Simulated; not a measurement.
**Polymorphs of Sb₃Se**

Theory: DFT PBE, scalar-relativistic, plane waves, PAW. Settings: cutoff 420 eV, Γ-centred meshes spaced at most about 0.3 Å⁻¹, and about 0.25 Å⁻¹ or finer for metals (2π included), Gaussian smearing. No spin polarisation.

The zero of energy is the elements' standard structures at the same level; no fitted shifts are applied.

Temperature and zero-point effects are left out. The comparison covers the computed candidates alone. The k mesh leaves some 4 meV/atom of noise in the energy of each metallic cell. These runs have no spin–orbit coupling, which can matter for Sb. In Im-3m, P4/mmm, Fm-3m, Cmmm, Pm-3m an odd number of electrons in the primitive cell allows no gap without spin; a larger cell or a magnetic state could open one. The reference form of Se is held partly by dispersion forces, which this level lacks.

Invented guesses were relaxed alike, and ends that match in structure were merged. ΔE counts from the first row. Coordination counts Sb atoms around Se (those within 1.25 times the shortest such distance or 1.15 times the sum of covalent radii; a plus sign parts nearer from farther groups; the shortest distance is added where it is long for a bond). The ends were matched against large subsets of the Crystallography Open Database and the Materials Project, so a missing match doesn't prove that a structure is unreported.

```
#               reached from          type and space group  atoms  Å³/atom       coordination  ΔE (meV/atom)  gap on mesh (eV)  in databases                                                checks
1                random cell               Im-3m (No. 229)      4     28.6    Se 6 from 3.1 Å              0              0.00      no match  no imaginary mode at Γ (other wave vectors untested)
2      anti-AlF3 type (R-3c)                R-3c (No. 167)      8     28.2               Se 6            145              0.00      no match                                                     -
3        Dy3Mg type (P4/mmm)              P4/mmm (No. 123)      4     25.6  Se 8+2 from 3.2 Å            184              0.00      no match                                                     -
4         SmMg3 type (Fm-3m)  BiF3 (D0_3), Fm-3m (No. 225)      4     25.5  Se 8+6 from 3.2 Å            185              0.00      no match                                                     -
5          Nb3Au type (Cmmm)                 Cmmm (No. 65)      4     26.1             Se 4+4            221              0.00      no match                                                     -
6       DyY3 type (P6_3/mmc)            P6_3/mmc (No. 194)      8     26.7   Se 12 from 3.4 Å            252              0.00      no match                                                     -
7  Cu3Au (L1_2) type (Pm-3m)               Pm-3m (No. 221)      4     25.8   Se 12 from 3.3 Å            345              0.00      no match                                                     -
8         GaMo3 type (Pm-3n)               Pm-3n (No. 223)      8     26.4   Se 12 from 3.3 Å            416              0.00      no match                                                     -
```

The lowest: Space group Im-3m (No. 229), cubic, a = 6.120 Å. Around Sb lie 2 Se at 3.06 Å and 4 Sb at 3.06 Å; around Se lie 6 Sb at 3.06 Å. Its energy over the elements is 0.00 eV/atom. The formation energy is too near zero to say whether this cell lies below the elements. An observed structure of this formula, if there is one, may be missing.

```cif
data_structure
_symmetry_space_group_name_H-M 'Im-3m'
_symmetry_Int_Tables_number 229
_cell_length_a 6.1197
_cell_length_b 6.1197
_cell_length_c 6.1197
_cell_angle_alpha 90.000
_cell_angle_beta 90.000
_cell_angle_gamma 90.000
_cell_volume 229.19
loop_
_atom_site_label
_atom_site_type_symbol
_atom_site_symmetry_multiplicity
_atom_site_Wyckoff_symbol
_atom_site_fract_x
_atom_site_fract_y
_atom_site_fract_z
_atom_site_occupancy
Sb1 Sb 6 b 0.50000 0.00000 0.00000 1
Se1 Se 2 a 0.00000 0.00000 0.00000 1
```

The second: Space group R-3c (No. 167), trigonal, a = 7.155 Å, c = 15.283 Å. Sb is surrounded by 2 Se at 3.00 Å, 4 Sb at 3.15–3.28 Å and 4 Sb at 3.72 Å; around Se lie 6 Sb at 3.00 Å. Counting Sb atoms around Se, the first has Se 6 from 3.1 Å and the second has Se 6. Cells relaxed within their symmetry can be saddle points.

```
Sb Se
1.0
     3.57736    2.06539    5.09440
    -3.57736    2.06539    5.09440
     0.00000   -4.13079    5.09440
Sb Se
6 2
Direct
  0.00427 0.49573 0.75000
  0.75000 0.00427 0.49573
  0.49573 0.75000 0.00427
  0.99573 0.50427 0.25000
  0.25000 0.99573 0.50427
  0.50427 0.25000 0.99573
  0.50000 0.50000 0.50000
  0.00000 0.00000 0.00000
```

Some candidate types were left out of the draw beforehand, so a known form may be missing.

The lowest cell is a simple cubic lattice with Sb and Se ordered on its sites, well below the other candidates. Both cells with six Sb around Se lead the list, and the three with twelve come last, though the 4+4 cell breaks a steady rise with coordination. This suggests that directional p bonding outweighs dense packing: three perpendicular p orbitals suit an octahedral environment, while the s electrons stay largely lone-pair-like.

The Sb–Se contacts of 3.06 Å are well beyond a normal single bond, so they are better read as weak, electron-rich multicentre links along straight chains. Such chains are prone to the splitting into short and long bonds that turns simple cubic into the layered structure of elemental Sb. That alternation doesn't fit in the primitive cell, so the absence of imaginary modes at Γ doesn't exclude it.

With almost no energy gained over the elements, this cell would probably separate into Sb and the well-known Sb₂Se₃, a competition not computed here.
